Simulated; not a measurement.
# CsH: all-electron results

```
Cs H
1.0
     0.00000    3.49978    3.49978
     3.49978    0.00000    3.49978
     3.49978    3.49978    0.00000
Cs H
1 1
Direct
  0.00000 0.00000 0.00000
  0.25000 0.25000 0.25000
```

Atoms are numbered in the order listed.

The cell was built from the zincblende type and relaxed in the same program, and has space group F-43m; it needn't be a known or the stable phase.

Spin–orbit coupling is left out, though it moves levels of the heavy atoms by tenths of an eV or more.

All numbers are computed: DFT, PBE, all-electron LAPW, scalar-relativistic; DFT, PBE, PAW with the program's default frozen-core files, scalar-relativistic.

For LAPW: a Γ-centred 11×11×11 k mesh, Fermi–Dirac smearing of 0.05 eV, basis error target 0.5 meV/atom, no spin polarisation. PAW takes a cutoff of 420 eV at this cell. The runs share mesh, smearing and spin set-up. Values come from LAPW unless marked.

```
Band gap                                                                                                               : 2.87 eV, indirect from W (-0.5, -0.25, 0.25) to X (-0.5, -0.5, 0) (the direct gap is only 0.04 eV larger)
Smallest direct gap on the path                                                                                        : 2.91 eV
Löwdin charges (with 0.07 e of the cell spilling out of the atomic basis, so their sizes and signs hang on that basis) : Cs1 0.70, H2 -0.64 e
Bader charges (from the PAW run)                                                                                       : Cs1 +0.74, H2 -0.74 e
Volume per atom                                                                                                        : 289.3 bohr³
Pressure at this cell                                                                                                  : 0.00 GPa
```

Cost: of two timed runs behind this (inputs of 2 atoms), the shorter took 19 s of wall time and the longer 27 s, on one thread of Intel Xeon Platinum 8259CL (Skylake/Cascade Lake). Launch command: `dft run input.yaml --threads 1 --pin off --max-ram 2048MiB --backend cpu --events-out ev --progress --plain --runs-dir out`. The hosts were shared, so the times are rough. The program was a development build.
